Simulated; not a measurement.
## La3HfO: competing structures

Method: DFT PBE, scalar-relativistic, plane waves, PAW. All cells share a 420 eV cutoff and Γ-centred k meshes spaced at most about 0.3 Å⁻¹ (about 0.25 or finer for metals, 2π included). No spin polarisation.

Energies over the elements count from the elements' standard structures at the same level (O₂ as a molecule), with no fitted energy shifts.

All energies are static (0 K, no zero-point motion). The comparison covers the computed candidates alone. These runs have no spin–orbit coupling, which can matter for Hf. A magnetic state wasn't ruled out in cells without spin, among them Pm-3m at 26.2 Å³/atom, Amm2, P6/mmm, Pm-3m at 36.2 Å³/atom.

Invented guesses were relaxed alike, and ends that match in structure were merged. ΔE counts from the first row. Coordination counts Hf or La atoms around O (for each partner element, those within 1.25 times its shortest distance or 1.15 times the sum of covalent radii, where it is the nearest in units of that sum or under 1.3; a plus sign parts groups by distance over the sum of covalent radii; the shortest distance is added where it exceeds 1.18 times the sum of covalent radii). The ends were matched against large subsets of the Crystallography Open Database and the Materials Project, so a missing match doesn't prove that a structure is unreported.

```json
{"#": "1", "reached from": "Nd3InN type (Pm-3m)", "type and space group": "antiperovskite, Pm-3m (No. 221)", "atoms": "5", "Å³/atom": "26.2", "coordination": "O 6", "ΔE (meV/atom)": "0", "gap on mesh (eV)": "0.00", "in databases": "no match"}
{"#": "2", "reached from": "ZrPbO3 type (Amm2)", "type and space group": "Amm2 (No. 38)", "atoms": "5", "Å³/atom": "29.1", "coordination": "O 5", "ΔE (meV/atom)": "342", "gap on mesh (eV)": "0.00", "in databases": "no match"}
{"#": "3", "reached from": "random cell", "type and space group": "P6/mmm (No. 191)", "atoms": "5", "Å³/atom": "30.1", "coordination": "O 2+6", "ΔE (meV/atom)": "434", "gap on mesh (eV)": "0.00", "in databases": "no match"}
{"#": "4", "reached from": "CsGeBr3 type (Pm-3m)", "type and space group": "antiperovskite, Pm-3m (No. 221)", "atoms": "5", "Å³/atom": "36.2", "coordination": "O 12 from 4.0 Å", "ΔE (meV/atom)": "1735", "gap on mesh (eV)": "0.00", "in databases": "no match"}
```

The lowest: Space group Pm-3m (No. 221), cubic, a = 5.079 Å. La is surrounded by 2 O at 2.54 Å, 4 Hf at 3.59 Å and 8 La at 3.59 Å; around Hf lie 12 La at 3.59 Å; around O lie 6 La at 2.54 Å. Its energy over the elements is −1.01 eV/atom. Whether it is stable depends on the other phases of the system, which aren't compared here. An observed structure of this formula, if there is one, may be missing.

```cif
data_structure
_symmetry_space_group_name_H-M 'Pm-3m'
_symmetry_Int_Tables_number 221
_cell_length_a 5.0791
_cell_length_b 5.0791
_cell_length_c 5.0791
_cell_angle_alpha 90.000
_cell_angle_beta 90.000
_cell_angle_gamma 90.000
_cell_volume 131.03
loop_
_atom_site_label
_atom_site_type_symbol
_atom_site_symmetry_multiplicity
_atom_site_Wyckoff_symbol
_atom_site_fract_x
_atom_site_fract_y
_atom_site_fract_z
_atom_site_occupancy
La1 La 3 c 0.50000 0.50000 0.00000 1
Hf1 Hf 1 a 0.00000 0.00000 0.00000 1
O1 O 1 b 0.50000 0.50000 0.50000 1
```

The second: Space group Amm2 (No. 38), orthorhombic, a = 3.426 Å, b = 9.344 Å, c = 9.089 Å. La on a site of symmetry m has 2 O at 2.50 Å, 3 La at 3.28–3.43 Å, 2 Hf at 3.39–3.45 Å and 4 La at 3.75–3.94 Å; La on a site of symmetry mm2 is surrounded by 1 O at 2.36 Å, 2 Hf at 3.37 Å, 2 La at 3.43 Å and 8 La at 3.75–3.94 Å; Hf has 6 La at 3.37–3.45 Å and 2 Hf at 3.43 Å; O is surrounded by 1 La at 2.36 Å and 4 La at 2.50 Å. Counting Hf or La atoms around O, the first has O 6 and the second has O 5. Cells relaxed within their symmetry can be saddle points.

```
CELL_PARAMETERS angstrom
3.42643 0.00000 0.00000
0.00000 4.67221 4.54452
0.00000 -4.67221 4.54452
ATOMIC_POSITIONS crystal
La 0.50000 0.11693 0.76600
La 0.50000 0.76600 0.11693
La 0.00000 0.59472 0.59472
Hf 0.50000 0.27550 0.27550
O 0.00000 0.85384 0.85384
```

Some structure types and database cells were kept out of the candidates from the start, so a known form may be missing.
